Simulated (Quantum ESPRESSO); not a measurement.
The system is PtS.

```
Pt S
1.0
     4.09073    0.00000    0.00000
    -2.04537    3.54268    0.00000
     0.00000    0.00000    6.69968
Pt S
2 2
Direct
  0.66667 0.33333 0.00000
  0.33333 0.66667 0.50000
  0.66667 0.33333 0.62520
  0.33333 0.66667 0.12520
```

The cell comes from a database or a generator and needn't be the stable form of this composition.

Base run:

| Quantity | Value |
| --- | --- |
| Program | Quantum ESPRESSO 7.5 |
| Functional | LDA |
| Potentials or basis | PseudoDojo 0.4.1 SR LDA stringent |
| Cutoff | 1034 eV |
| Density cutoff | 4136 eV |
| k mesh | 5 × 5 × 3 |
| Occupations | gaussian, width 0.05 eV |
| Spin | collinear spin, ferromagnetic start |
| Starting moments | [2.0, 2.0, 0.0, 0.0] μB |
| Hubbard terms | Pt d U = 4 eV |

Its results: band gap on the k mesh none (metal or under the smearing width); pressure -19.0 GPa; net moment 0.00 μB per cell; largest force 0.217 eV/Å.

Task: The run is repeated on the same cell with these changes: functional from LDA to PBEsol. What comes out?

Result: Band gap on the k mesh none (metal or under the smearing width); pressure -17.3 GPa; net moment 0.00 μB per cell; largest force 0.222 eV/Å.

PBEsol binds less tightly than LDA, so the same cell stands under more pressure.

Caveats: the potentials were made for another functional, which shifts forces and pressure (some runs).

Wall time of the runs with 4 atoms in the input: LDA+U single point, 51 s; PBEsol+U single point, 60 s. They ran on 2 MPI ranks of Arm Neoverse V2. Launch command: `OMP_NUM_THREADS=1 mpirun -n 2 pw.x -nk 2 -in pw.in > pw.out`. Each time covers all that its run computed. The hosts were shared with other jobs, which can slow a run.
